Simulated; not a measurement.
## RbLuS2, a known structure type with other elements, at an estimated volume

```
Lu Rb S
1.0
     4.02549    0.00000    0.00000
    -2.01275    3.48618    0.00000
    -2.01275    1.16206    7.43154
Lu Rb S
1 1 2
Direct
  0.50000 0.50000 0.50000
  0.00000 0.00000 0.00000
  0.23369 0.76631 0.70107
  0.76631 0.23369 0.29893
```

Level: PBE, no spin polarisation; 420 eV; 7×7×7 Γ-centred mesh; fermi-dirac occupations (width 0.1 eV); the program, fixed geometry.

What is the character of the valence top and the conduction bottom?

Within 0.7 eV of the edges, the states project mainly on S p (92 %) below the gap and on Lu d (72 %) above it.

What does the stress say?

The pressure is -0.2 GPa (compression positive), so with the atoms held at these fractions the cell is close to zero pressure. The principal stresses -0.7, -0.7, 1.0 GPa differ, so its shape would change too.

Is there a gap, and of what kind?

The gap is 2.29 eV, indirect (the least direct gap found is 3.00 eV). A semilocal functional usually gives too small a gap.

Describe some of the short contacts.

Lu–S at 2.76 Å: least valence density 0.28 e/Å³ and ELF 0.21 there. Rb–S at 3.22 Å: least valence density 0.11 e/Å³ and ELF 0.06 there, a closed-shell (ionic or weak) contact. Both are smooth PAW fields, read partly inside the augmentation spheres.

How is the charge shared?

Bader charges in e: Rb +0.77, Lu +1.94, S -1.35. In the mean Lu gives up most and S takes most.

Origin: a known structure type with other elements, at an estimated volume, so it need not be a known compound.

The run behind this (4 atoms in its input) took 24 s on one thread (processor not recorded). The program was a development build.
